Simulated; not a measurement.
WS2 (fluorite): a single-point calculation in a plane-wave code (HSE06). The geometry is the r2SCAN minimum.

input.yaml:
```yaml
crystal:
  lattice:
    - [0.0, 2.9311595609, 2.9311595609]
    - [2.9311595609, 0.0, 2.9311595609]
    - [2.9311595609, 2.9311595609, 0.0]
  atoms:
    - { symbol: W, position: [0.0, 0.0, 0.0] }
    - { symbol: S, position: [0.25, 0.25, 0.25] }
    - { symbol: S, position: [0.75, 0.75, 0.75] }
kpoints:
  mp_grid: { grid: [6, 6, 6] }
hamiltonian:
  xc: hse06
scf:
  occupations: { method: fermi_dirac, width: 0.02 }
  n_extra_bands: 4
output:
  forces: true
  stress: true
  eigenvalues: true
```

Command: `dft run input.yaml --threads 2 --pin off --max-ram 2211MiB --backend cpu --events-out ev --progress --plain --runs-dir out`. Wall time 25 s on 2 threads of Intel(R) Xeon(R) 6975P-C (Granite Rapids), on a shared host, load about 0.7 per core; peak host memory 1.6 GiB.

What the program printed (shortened):
```
scf.n_extra_bands = 4 over 13 filled bands (N_el = 26.0): the run solves 17 bands
Pseudopotential: W, paw, valence charge 14, recommended cutoff 420 eV (normal)
Pseudopotential: S, paw, valence charge 6, recommended cutoff 420 eV (normal)
Functional definition: HSE06
Crystal: 3 atoms, lattice volume = 50.367 Å³
Basis set: ecut = 420 eV, 941 PW (Γ)
Symmetry: 48 space group operations
Space group: Fm-3m (ITA 225)
k-points: 16 of 216
Exchange kernel: α = 0.2500, screened, ω = 0.2079 Å⁻¹, Wigner–Seitz truncation, v(0) = 1046.7581 eV·Å³, q-mesh 6×6×6
preconditioner: auto → Kerker (q_TF=auto, 2.444 Å⁻¹)  [metal: Δε(μ)=0.042 eV  σ=0.020 eV  ℏωp=22.2 eV]
hybrid outer 1: dexx = +6.636e-3 eV, tail = 1.09e-5 eV
hybrid outer 2: dexx = +4.568e-7 eV, tail = 1.46e-8 eV, Δε = 1.61e-3 eV
Free energy (F): -12190.374460 eV
Internal energy: -12190.367141 eV  (E = F + TS)
E sigma→0 (E₀):  -12190.370800 eV
Entropy (-TS):   -0.007319 eV (-2.440 meV/atom)
Fermi energy:    12.631478 eV
--- Stress (GPa, compression-positive) ---
       -3.561289       0.000000       0.000000
        0.000000      -3.561289       0.000000
        0.000000       0.000000      -3.561289
  P = ⅓ Tr σ = -3.5613 GPa (-35.613 kbar)
--- Band table (eV; the first three rows and the last of 16) ---
  k-point 0: bands = […, 5.2836, 5.2836, 11.4303, 11.4303, 11.5644, 11.5644, 11.5644, 17.7876, 17.7876, 17.7876]
  k-point 1: bands = […, 5.5090, 6.3051, 10.0006, 10.0006, 10.3990, 12.7681, 12.7681, 15.6345, 17.1710, 17.1710]
  k-point 2: bands = […, 6.0209, 7.8794, 8.5213, 9.0377, 9.0377, 12.6041, 12.6041, 14.7829, 17.5373, 17.5373]
  k-point 15: bands = […, 5.4145, 7.1244, 8.6337, 9.4527, 12.1978, 12.9813, 13.0316, 15.3679, 15.9226, 17.4506]
```

The rows of the band table are 0: (0, 0, 0) = Γ, 1: (0, 0, 1/6), 2: (0, 0, 1/3), 15: (1/6, -1/2, -1/3).

HSE06 gives no gap: the lowest nominally empty band dips 1.42 eV below the top of the last filled one (its bottom at Γ, the top at W–X (0.33 of the way from W)), so the cell is a metal or semimetal at this level. (A hybrid can keep a metallic filling that it started from; no other start was tried.) The gap is the least over the mesh and the extra points. The mean pressure is -3.6 GPa (compression positive), so HSE06 would shrink the cell's volume. The stress of a hybrid is loosely converged here.

All values are calculated for a non-magnetic cell, which may be hypothetical.

No spin-orbit coupling is included; it can move band edges with weight on the heavy atoms by tenths of an eV.

The meshes of the hybrids are coarse, so their gaps aren't converged to the digits shown.
